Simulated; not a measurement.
Computed with an electronic-structure code, DFT PBE, scalar-relativistic, plane waves, PAW. All cells share a 420 eV cutoff and Γ-centred k meshes spaced at most about 0.3 Å⁻¹ (about 0.25 or finer for metals, 2π included). Spin is collinear in cells that carry moments; the others ran without spin or lost their moments.

Each guess is relaxed in cell and atoms at zero pressure, on a coarse mesh first where it starts far from rest and then on a converged one. The steps can't lower the symmetry of the start, but it can rise. Energies are static (0 K, no zero-point motion).

Two unrelaxed guesses for GaCo:

A. (collinear spin from parallel moments)

```
CELL_PARAMETERS angstrom
2.61001 0.00000 0.00000
-1.30500 2.26033 0.00000
0.00000 0.00000 5.65770
ATOMIC_POSITIONS crystal
Ga 0.00000 0.00000 0.00000
Co 0.00000 0.00000 0.50000
```

B. (collinear spin from parallel moments)

```
CELL_PARAMETERS angstrom
-1.76919 1.76919 2.51979
1.76919 -1.76919 2.51979
1.76919 1.76919 -2.51979
ATOMIC_POSITIONS crystal
Ga 0.00000 0.00000 0.00000
Co 0.50000 0.50000 0.00000
```

Question: Do they relax into the same structure? If not, which is lower?

Answer: No. B ends lower, by 245 meV/atom. A: P6/mmm at 16.7 Å³/atom → P6/mmm at 14.6 Å³/atom; B: I4/mmm at 15.8 Å³/atom → Fm-3m (rock salt type) at 13.8 Å³/atom. Counting all near atoms (those within 1.25 times the shortest distance at each site), the end of A has Ga 8, Co 8 and the end of B has Ga 6, Co 6. End of A. Conventional cell: a = 2.647 Å, c = 4.823 Å. Ga has 2 Co at 2.41 Å and 6 Ga at 2.65 Å; Co is surrounded by 2 Ga at 2.41 Å and 6 Co at 2.65 Å. End of B. Conventional cell: a = 4.802 Å. Around Ga lie 6 Co at 2.40 Å; Co has 6 Ga at 2.40 Å.

Cells without such a test can be saddle points. Shaken at random and relaxed again, the end of B falls into a cell with the caesium chloride type, space group Pm-3m (No. 221), 0.50 eV/atom lower and the lowest form computed, so it is a saddle point or a shallow minimum. Even the lowest of the cells shown lies +0.24 eV/atom against the elements. A magnetic state wasn't ruled out in cells without spin, among them Fm-3m. Another magnetic order may lie lower. Some structure types and database cells were kept out of the candidates from the start, so a known form may be missing.
